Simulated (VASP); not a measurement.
A run of VASP 6.6.1 is set up as follows.

The input INCAR:

```
PREC = Accurate
ENCUT = 320
EDIFF = 1E-6
ISMEAR = -1
SIGMA = 0.05
LREAL = F
LASPH = T
NELM = 100
ALGO = Normal
ISIF = 2
LWAVE = F
LCHARG = F
GGA = PE
IBRION = 2
NSW = 40
EDIFFG = -0.02
```

KPOINTS

```
Automatic mesh
0
Gamma
  5 5 5
```

File POSCAR:

```
Ag
1.0
    8.2940000000      0.0000000000      0.0000000000
    0.0000000000      8.2940000000      0.0000000000
    0.0000000000      0.0000000000      8.2940000000
Ag
31
Direct
    0.0000000000      0.0000000000      0.5000000000
    0.0000000000      0.5000000000      0.0000000000
    0.0000000000      0.5000000000      0.5000000000
    0.5000000000      0.0000000000      0.0000000000
    0.5000000000      0.0000000000      0.5000000000
    0.5000000000      0.5000000000      0.0000000000
    0.5000000000      0.5000000000      0.5000000000
    0.0000000000      0.2500000000      0.2500000000
    0.0000000000      0.2500000000      0.7500000000
    0.0000000000      0.7500000000      0.2500000000
    0.0000000000      0.7500000000      0.7500000000
    0.5000000000      0.2500000000      0.2500000000
    0.5000000000      0.2500000000      0.7500000000
    0.5000000000      0.7500000000      0.2500000000
    0.5000000000      0.7500000000      0.7500000000
    0.2500000000      0.0000000000      0.2500000000
    0.2500000000      0.0000000000      0.7500000000
    0.2500000000      0.5000000000      0.2500000000
    0.2500000000      0.5000000000      0.7500000000
    0.7500000000      0.0000000000      0.2500000000
    0.7500000000      0.0000000000      0.7500000000
    0.7500000000      0.5000000000      0.2500000000
    0.7500000000      0.5000000000      0.7500000000
    0.2500000000      0.2500000000      0.0000000000
    0.2500000000      0.2500000000      0.5000000000
    0.2500000000      0.7500000000      0.0000000000
    0.2500000000      0.7500000000      0.5000000000
    0.7500000000      0.2500000000      0.0000000000
    0.7500000000      0.2500000000      0.5000000000
    0.7500000000      0.7500000000      0.0000000000
    0.7500000000      0.7500000000      0.5000000000
```

Potentials or basis: VASP PAW PBE potentials, release 64 (Ag).

Command:

```console
$ cat potpaw_PBE.64/Ag/POTCAR > POTCAR
$ mpirun -np 1 vasp_std > vasp.out
```

Problem. Estimate the band gap on the k mesh.

Solution. None (metal or under the smearing width).

Problem. Predict the energy gained by relaxing.

Solution. 1.0 meV/atom.

The path:
```tsv
step	energy change (eV)	largest force (eV/Å)	pressure (GPa)
1	0.0000	0.1496	-1.28
2	-0.0116	0.1172	-1.33
3	-0.0294	0.0283	-1.43
4	-0.0299	0.0315	-1.44
5	-0.0306	0.0155	-1.45
```

The PBE relaxation behind this (31 atoms in its input) took 28 min of wall time on one MPI rank of Intel Xeon 6975P-C (Granite Rapids). The host was shared with other jobs, which can slow a run.
